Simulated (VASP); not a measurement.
# W4C3 in VASP: relaxation of the atoms with PBE

Aim: the relaxation of the atoms of W4C3 with PBE.

All numbers are computed with VASP 6.6.1; they aren't measurements. Logs are shortened: lines on timing, memory, paths and dates and some standing lists are left out, and cuts for length are marked.

### Step 1. Starting point

The cell holds a slab with vacuum, 7 atoms: a = 2.923 Å, b = 2.923 Å, c = 35.377 Å, α = 90.00°, β = 90.00°, γ = 120.00°.

The cell was built by a generator and needn't be a form met in nature.

### Step 2. Relaxation of the atoms, PBE

The input, INCAR:

```
SYSTEM = W4C3
ALGO     = Normal         ! electronic algorithm
DIPOL    = 0.5 0.5 0.500
EDIFF    = 1E-6           ! SCF threshold, eV
EDIFFG   = -0.02          ! ionic threshold
ENCUT    = 520            ! plane-wave cutoff, eV
GGA      = PE             ! functional
IBRION   = 2              ! ionic algorithm
IDIPOL   = 3            
ISIF     = 2              ! what is computed and relaxed
ISMEAR   = 1              ! smearing method
KPAR     = 2            
LASPH    = .True.         ! aspherical terms in the spheres
LCHARG   = .False.        ! write CHGCAR
LDIPOL   = .True.       
LREAL    = .False.        ! projectors in reciprocal space
LWAVE    = .False.        ! write WAVECAR
NELM     = 120            ! most SCF steps
NSW      = 90             ! ionic steps
PREC     = Accurate       ! precision mode
SIGMA    = 0.1            ! smearing width, eV
```

The input, KPOINTS:

```
k-points
0
Gamma
  13 13 1
  0 0 0
```

The input, POSCAR:

```
W4C3
1.0
    1.4613884900      2.5311991400      0.0000000000
   -2.9227769700      0.0000000000      0.0000000000
    0.0000000000      0.0000000000     35.3773575300
W C
4 3
Selective dynamics
Direct
    0.0000000000      0.0000000000      0.3790655600  F F F
    0.0000000000      0.0000000000      0.4596885200  T T T
    0.0000000000      0.0000000000      0.5403114800  T T T
    0.0000000000      0.0000000000      0.6209344400  T T T
    0.6666670000      0.3333330000      0.4193770400  T T T
    0.6666670000      0.3333330000      0.5000000000  T T T
    0.6666670000      0.3333330000      0.5806229600  T T T
```

Potentials or basis: VASP PAW PBE potentials, release 64 (W_sv, C).

The run is started by

```sh
$ cat potpaw_PBE.64/W_sv/POTCAR potpaw_PBE.64/C/POTCAR > POTCAR
$ mpirun -np 2 vasp_std > vasp.out
```

OUTCAR:

```text
SYSTEM = W4C3
   EDIFF = 1E-6
   EDIFFG = -0.02
   ENCUT = 520
   GGA = PE
   IBRION = 2
   ISIF = 2
   ISMEAR = 1
   LASPH = .True.
   LREAL = .False.
   NELM = 120
   NSW = 90
   PREC = Accurate

 ion  position               nearest neighbor table
   1  0.000  0.000  0.379-   5 2.21   5 2.21   5 2.21   2 2.85
   2  0.000  0.000  0.460-   5 2.21   6 2.21   5 2.21   6 2.21   5 2.21   6 2.21   1 2.85   3 2.85

   3  0.000  0.000  0.540-   6 2.21   7 2.21   6 2.21   7 2.21   6 2.21   7 2.21   2 2.85   4 2.85

   4  0.000  0.000  0.621-   7 2.21   7 2.21   7 2.21   3 2.85
   5  0.667  0.333  0.419-   1 2.21   2 2.21   1 2.21   2 2.21   1 2.21   2 2.21
   6  0.667  0.333  0.500-   2 2.21   3 2.21   2 2.21   3 2.21   2 2.21   3 2.21
   7  0.667  0.333  0.581-   3 2.21   4 2.21   3 2.21   4 2.21   3 2.21   4 2.21

  LATTYP: Found a hexagonal cell.
 ALAT       =     2.9227770023
 C/A-ratio  =    12.1040221346

  Lattice vectors:

 A1 = (   1.4613884900,   2.5311991400,   0.0000000000)
 A2 = (  -2.9227769700,   0.0000000000,   0.0000000000)
 A3 = (   0.0000000000,   0.0000000000,  35.3773575300)

Analysis of symmetry for initial positions (statically):
=====================================================================
 Subroutine PRICEL returns:
 Original cell was already a primitive cell.

 Routine SETGRP: Setting up the symmetry group for a
 hexagonal supercell.

 Subroutine GETGRP returns: Found 12 space group operations
 (whereof 12 operations were pure point group operations)
 out of a pool of 24 trial point group operations.

The static configuration has the point symmetry D_3h.

Analysis of symmetry for dynamics (positions and initial velocities):
=====================================================================
 Subroutine PRICEL returns:
 Original cell was already a primitive cell.

 Routine SETGRP: Setting up the symmetry group for a
 hexagonal supercell.

 Subroutine GETGRP returns: Found 12 space group operations
 (whereof 12 operations were pure point group operations)
 out of a pool of 24 trial point group operations.

The dynamic configuration has the point symmetry D_3h.

Analysis of constrained symmetry for selective dynamics:
=====================================================================
 Subroutine PRICEL returns:
 Original cell was already a primitive cell.

 Routine SETGRP: Setting up the symmetry group for a
 hexagonal supercell.

 Subroutine GETGRP returns: Found  6 space group operations
 (whereof  6 operations were pure point group operations)
 out of a pool of 24 trial point group operations.

The constrained configuration has the point symmetry C_3v.

 Subroutine INISYM returns: Found  6 space group operations
 (whereof  6 operations are pure point group operations),
 and found     1 'primitive' translations

----------------------------------------------------------------------------------------

                                     Primitive cell

  volume of cell :     261.7263

  direct lattice vectors                    reciprocal lattice vectors
     1.461388490  2.531199140  0.000000000     0.000000000  0.395069666  0.000000000
    -2.922776970  0.000000000  0.000000000    -0.342140372  0.197534834  0.000000000
     0.000000000  0.000000000 35.377357530     0.000000000  0.000000000  0.028266667

  length of vectors
     2.922777002  2.922776970 35.377357530     0.395069666  0.395069671  0.028266667

  position of ions in fractional coordinates (direct lattice)
     0.000000000  0.000000000  0.379065560
     0.000000000  0.000000000  0.459688520
     0.000000000  0.000000000  0.540311480
     0.000000000  0.000000000  0.620934440
     0.666667000  0.333333000  0.419377040
     0.666667000  0.333333000  0.500000000
     0.666667000  0.333333000  0.580622960

  ion indices of the primitive-cell ions
[... 42 lines left out ...]
  0.384615  0.000000  0.000000      6.000000
[... 13 lines left out ...]
  0.384615  0.230769  0.000000      6.000000
  0.307692  0.307692  0.000000      6.000000
   k-points           NKPTS =     21   k-points in BZ     NKDIM =     21   number of bands    NBANDS=     40
   number of dos      NEDOS =    301   number of ions     NIONS =      7
   total plane-waves  NPLWV = 155520
   dimension x,y,z NGX =    24 NGY =   24 NGZ =  270
   dimension x,y,z NGXF=    48 NGYF=   48 NGZF=  540
   ions per type =               4   3
   NGX,Y,Z   is equivalent  to a cutoff of  13.65, 13.65, 12.69 a.u.
   NGXF,Y,Z  is equivalent  to a cutoff of  27.30, 27.30, 25.38 a.u.
 SYSTEM =  W4C3
   PREC   = accura    normal or accurate (medium, high low for compatibility)
   ISTART =      0    job   : 0-new  1-cont  2-samecut
   ICHARG =      2    charge: 1-file 2-atom 10-const
   ISPIN  =      1    spin polarized calculation?
   LNONCOLLINEAR =      F non collinear calculations
   LSORBIT =      F    spin-orbit coupling
   LASPH  =      T    aspherical Exc in radial PAW
   ENCUT  =  520.0 eV  38.22 Ry    6.18 a.u.   5.43  5.43 65.78*2*pi/ulx,y,z
   NELM   =    120;   NELMIN=  2; NELMDL= -5     # of ELM steps
   EDIFF  = 0.1E-05   stopping-criterion for ELM
   LREAL  =      F    real-space projection
   EDIFFG = -.2E-01   stopping-criterion for IOM
   NSW    =     90    number of steps for IOM
   IBRION =      2    ionic relax: 0-MD 1-quasi-New 2-CG
   NFREE  =      1    steps in history (QN), initial steepest desc. (CG)
   ISIF   =      2    stress and relaxation
   ISYM   =      2    0-nonsym 1-usesym 2-fastsym
   POTIM  = 0.5000    time-step for ionic-motion
   TEBEG  =    0.0;   TEEND  =   0.0 temperature during run
   PSTRESS=    0.0 pullay stress
   NELECT =      68.0000    total number of electrons
   NUPDOWN=      -1.0000    fix difference up-down
   EMIN   =  10.00;   EMAX   =-10.00  energy-range for DOS
   EFERMI =   0.00;   METHOD = LEGACY
   ISMEAR =     1;   SIGMA  =   0.10  broadening in eV -4-tet -1-fermi 0-gaus
   EFERMI_NEDOS =   21; number of points for ismear=-14 and -15
   IALGO  =     38    algorithm
   IMIX   =      4    mixing-type and parameters
     AMIX     =   0.40;   BMIX     =  1.00
     AMIX_MAG =   1.60;   BMIX_MAG =  1.00
  volume/ion in A,a.u.               =      37.39       252.32
  Fermi-wavevector in a.u.,A,eV,Ry     =   1.044629  1.974062 14.847349  1.091249
  Thomas-Fermi vector in A             =   2.179390
   LORBIT       =      0    0 simple, 1 ext, 2 COOP (PROOUT), +10 PAW based schemes
   GGA     = PE    functional components
   LHFCALC =     F    Hartree Fock is set to
   AEXX    =    0.0000 exact exchange contribution
   IVDW    =     0    specifies the selected vdW correction
   LEPSILON=     F    determine dielectric tensor
   LRPA    =     F    only Hartree local field effects (RPA)
 conjugate gradient relaxation of ions
 non-spin polarized calculation
 Methfessel and Paxton  Order N= 1 SIGMA  =   0.10
  energy-cutoff  :      520.00
  volume of cell :      261.73
 maximum number of plane-waves:      7177
 NGX is ok and might be reduce to    24
   NGX = 11   NGY = 11   NGZ =131

--------------------------------------- Ionic step        1  -------------------------------------------

 number of electron      68.0000006 magnetization

 Free energy of the ion-electron system (eV)
  ---------------------------------------------------
  ext. energy  EPLUGINS =         0.00000000
  ---------------------------------------------------
  free energy    TOTEN  =       -77.15639483 eV

  energy without entropy =      -77.15773946  energy(sigma->0) =      -77.15684304

------------------------ aborting loop because EDIFF is reached ----------------------------------------

  FORCE on cell =-STRESS in cart. coord.  units (eV):
  Direction    XX          YY          ZZ          XY          YZ          ZX
  --------------------------------------------------------------------------------------
  -------------------------------------------------------------------------------------
  Total       -6.0410276     -6.0410278     -4.1562132     -0.0000000      0.0000000      0.0000000
  in kB      -36.9806060    -36.9806070    -25.4425723     -0.0000001      0.0000000      0.0000000
  external PRESSURE =     -33.1345951 kB  Pullay stress =       0.0000000 kB
[... 104 lines left out ...]
  FREE ENERGIE OF THE ION-ELECTRON SYSTEM (eV)
  ---------------------------------------------------
  free  energy   TOTEN  =       -77.2101816384 eV

  energy  without entropy=      -77.2114553851  energy(sigma->0) =      -77.21060622

 vacuum level on the upper side and lower side of the slab       (xc-potential included)         0.001        -0.017

[... ionic steps 4 to 13 ...]

--------------------------------------- Ionic step       14  -------------------------------------------

 number of electron      68.0000005 magnetization

------------------------ aborting loop because EDIFF is reached ----------------------------------------
[... 71 lines left out ...]
  FREE ENERGIE OF THE ION-ELECTRON SYSTEM (eV)
  ---------------------------------------------------
  free  energy   TOTEN  =       -77.2289277260 eV

  energy  without entropy=      -77.2298181968  energy(sigma->0) =      -77.22922455

 dipolmoment           0.000000      0.000000     -0.000108 electrons x Angstroem

--------------------------------------- Ionic step       16  -------------------------------------------

 number of electron      68.0000005 magnetization

 dipolmoment           0.000000      0.000000      0.000011 electrons x Angstroem

 Free energy of the ion-electron system (eV)
  ---------------------------------------------------
  ext. energy  EPLUGINS =         0.00000000
  ---------------------------------------------------
  free energy    TOTEN  =       -77.22892987 eV

  energy without entropy =      -77.22982352  energy(sigma->0) =      -77.22922775

 E-fermi :   0.0439     XC(G=0):  -4.7614

 val. band max:        0.0017301528   @ k =   0.1538   0.0000   0.0000
 cond. band min:       0.1082374331   @ k =   0.0769   0.0769   0.0000
 fundamental gap:      0.1065072804
 Fermi energy:         0.0439432360

 k-point     1 :       0.0000    0.0000    0.0000
  band No.  band energies     occupation
      1     -74.3691      2.00000
      2     -74.3503      2.00000
      3     -74.1407      2.00000
      4     -74.1395      2.00000
      5     -39.0165      2.00000
      6     -38.7858      2.00000
[... 892 lines left out ...]
     39       2.7496      0.00000
     40       3.5584      0.00000

------------------------ aborting loop because EDIFF is reached ----------------------------------------

 vacuum level on the upper side and lower side of the slab       (xc-potential included)        -0.090        -0.084

  FORCE on cell =-STRESS in cart. coord.  units (eV):
  Direction    XX          YY          ZZ          XY          YZ          ZX
  --------------------------------------------------------------------------------------
  -------------------------------------------------------------------------------------
  Total       -5.2290258     -5.2290260     -0.1394344     -0.0000000      0.0000000      0.0000000
  in kB      -32.0098758    -32.0098767     -0.8535582     -0.0000001      0.0000000      0.0000000
  external PRESSURE =     -21.6244369 kB  Pullay stress =       0.0000000 kB
[... 22 lines left out ...]
  FREE ENERGIE OF THE ION-ELECTRON SYSTEM (eV)
  ---------------------------------------------------
  free  energy   TOTEN  =       -77.2289298675 eV

  energy  without entropy=      -77.2298235199  energy(sigma->0) =      -77.22922775

 reached required accuracy - stopping structural energy minimisation

 vacuum level on the upper side and lower side of the slab         4.848         4.854
```

Wall time 12 min (2 MPI ranks of Intel Xeon 6975P-C (Granite Rapids), shared host); peak memory 0.51 GiB.

Results:

```
Free energy               : -77.2289 eV
Energy gained by relaxing : 10.4 meV/atom
Ionic steps               : 16
Band gap on the k mesh    : none (metal or under the smearing width)
```

Step by step:
| step | energy change (eV) | largest force (eV/Å) | pressure (GPa) |
| --- | --- | --- | --- |
| 1 | 0.0000 | 1.1333 | -3.31 |
| 2 | -0.0487 | 0.6348 | -2.63 |
| 3 | -0.0538 | 0.7438 | -2.81 |
| 4 | -0.0603 | 0.5118 | -2.79 |
| 5 | -0.0604 | 0.5290 | -2.79 |
| 6 | -0.0636 | 0.3469 | -2.78 |
| 7 | -0.0641 | 0.2454 | -2.77 |
| 8 | -0.0668 | 0.2026 | -2.68 |
| 9 | -0.0684 | 0.1822 | -2.54 |
| 10 | -0.0706 | 0.1001 | -2.43 |
| 11 | -0.0715 | 0.0950 | -2.31 |
| 12 | -0.0724 | 0.0358 | -2.21 |
| 13 | -0.0725 | 0.0304 | -2.16 |
| 14 | -0.0725 | 0.0301 | -2.16 |
| 15 | -0.0725 | 0.0253 | -2.16 |
| 16 | -0.0725 | 0.0268 | -2.16 |

Final structure:
```xyz
7
Lattice="1.4614 2.5312 0.0000 -2.9228 0.0000 0.0000 0.0000 0.0000 35.3774" Properties=species:S:1:pos:R:3 pbc="T T T"
W     0.0000    0.0000   13.4103
W     0.0000    0.0000   16.2146
W     0.0000    0.0000   19.0687
W     0.0000    0.0000   21.8714
C     0.0000    1.6875   14.7700
C     0.0000    1.6875   17.6421
C     0.0000    1.6875   20.5125
```

The run has no spin-orbit coupling, so splittings on W are missing.
